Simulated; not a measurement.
Level of theory: DFT PBE, scalar-relativistic, plane waves, PAW. All cells share a 420 eV cutoff and Γ-centred k meshes spaced at most about 0.3 Å⁻¹ (about 0.25 or finer for metals, 2π included). No spin polarisation.

Each guess is relaxed in cell and atoms at zero pressure, on a coarse mesh first where it starts far from rest and then on a converged one. The steps can't lower the symmetry of the start, but it can rise. Energies are static (0 K, no zero-point motion).

Two unrelaxed guesses for InBiTe3:

A.

```
CELL_PARAMETERS angstrom
5.50750 0.00000 0.00000
0.00000 5.50750 0.00000
0.00000 0.00000 5.50750
ATOMIC_POSITIONS crystal
In 0.00000 0.00000 0.00000
Bi 0.50000 0.50000 0.50000
Te 0.50000 0.00000 0.00000
Te 0.00000 0.00000 0.50000
Te 0.00000 0.50000 0.00000
```

B.

```
CELL_PARAMETERS angstrom
4.91514 0.00000 0.00000
0.00000 4.91514 0.00000
0.00000 0.00000 6.22992
ATOMIC_POSITIONS crystal
In 0.00000 0.00000 0.00000
Bi 0.50000 0.50000 0.68000
Te 0.50000 0.50000 0.12010
Te 0.00000 0.50000 0.52090
Te 0.50000 0.00000 0.52090
```

Problem. Which guess leads to the lower structure, and by how much?

Solution. B ends lower, by 0.34 eV/atom. A: Pm-3m at 33.4 Å³/atom → Pm-3m (cubic perovskite type) at 35.8 Å³/atom; B: P4mm at 30.1 Å³/atom → P4mm at 39.5 Å³/atom. Counting Te atoms around Bi and In (those within 1.25 times the shortest such distance or 1.15 times the sum of covalent radii, 1.27 where that leaves under three; a plus sign parts nearer from farther groups; the shortest distance is added where it exceeds 1.18 times the sum of covalent radii), the end of A has In 6, Bi 12 from 4.0 Å and the end of B has In 8 from 3.5 Å, Bi 1+4. End of A. Conventional cell: a = 5.637 Å. Around In lie 6 Te at 2.82 Å; Bi is surrounded by 12 Te at 3.99 Å; Te has 2 In at 2.82 Å, 4 Bi at 3.99 Å and 8 Te at 3.99 Å. End of B. Conventional cell: a = 4.760 Å, c = 8.720 Å. Around In lie 4 Te at 3.47 Å and 4 Te at 3.73 Å; Bi has 1 Te at 2.91 Å and 4 Te at 3.18 Å; Te on a site of symmetry 4mm has 1 Bi at 2.91 Å and 4 In at 3.47 Å; 1 more site not described.

Ends held by symmetry can be saddle points. Neither end is the lowest form computed: that has space group P4mm (No. 99) and lies 111 meV/atom below the better end. Even the lowest of the cells shown lies +0.08 eV/atom against the elements. These runs have no spin–orbit coupling, which can matter for Bi and Te. Some structure types and database cells were kept out of the candidates from the start, so a known form may be missing.
